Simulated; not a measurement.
Space group P3m1 (No. 156). a = 3.237 Å, b = 3.237 Å, c = 11.121 Å, α = 90.00°, β = 90.00°, γ = 120.00°
| atom | site | symmetry | x | y | z |
| --- | --- | --- | --- | --- | --- |
| Al | 1b | 3m. | 0.3333 | 0.6667 | 0.5132 |
| Al | 1b | 3m. | 0.3333 | 0.6667 | 0.9610 |
| Al | 1c | 3m. | 0.6667 | 0.3333 | 0.7371 |
| Si | 1b | 3m. | 0.3333 | 0.6667 | 0.1857 |
| Si | 1c | 3m. | 0.6667 | 0.3333 | 0.2977 |
| N | 1c | 3m. | 0.6667 | 0.3333 | 0.4632 |
| N | 1c | 3m. | 0.6667 | 0.3333 | 0.9081 |
| N | 1b | 3m. | 0.3333 | 0.6667 | 0.6839 |

Equation of state of this Al₃Si₂N₃ structure (not necessarily the ground state), with shape and atoms relaxed at each volume where symmetry leaves them free. It has no gap at any of these volumes. Computed with an electronic-structure code, DFT PBE, scalar-relativistic, plane waves, PAW.

Settings: cutoff 420 eV, Γ-centred mesh 12×12×4 on the computed 8-atom cell, Gaussian smearing of 0.10 eV; no spin polarisation.

```tsv
V (Å³/atom)	E − E(largest V) (meV/atom)	P (GPa)
11.098	46.33	19.12
11.477	6.76	15.37
11.855	-22.18	9.25
12.233	-37.61	4.42
12.612	-42.98	0.00
12.990	-38.17	-3.92
13.368	-24.84	-6.90
13.873	0.00	-9.74
```

**Question.** Does one Birch–Murnaghan curve describe these points?

**Answer.** Not well: the fit leaves 0.73 meV/atom rms, which suggests a change of structure or state along the series.

The slope of the tabulated pressures gives B = 145 GPa at V0, so the fit is only rough here.

The cell was found from a proposed guess, not taken from experiment.

Cost: of two of the runs behind this (PBE cell relaxation; inputs of 8 atoms), the shorter took 13 s of wall time and the longer 45 s, on one thread of AMD EPYC 9R45 (Zen 5). Launch command: `dft run input.yaml --threads 1 --pin off --max-ram 2560MiB --backend cpu --events-out ev --progress --plain --runs-dir out`. The hosts were shared with other jobs. The program was a development build.
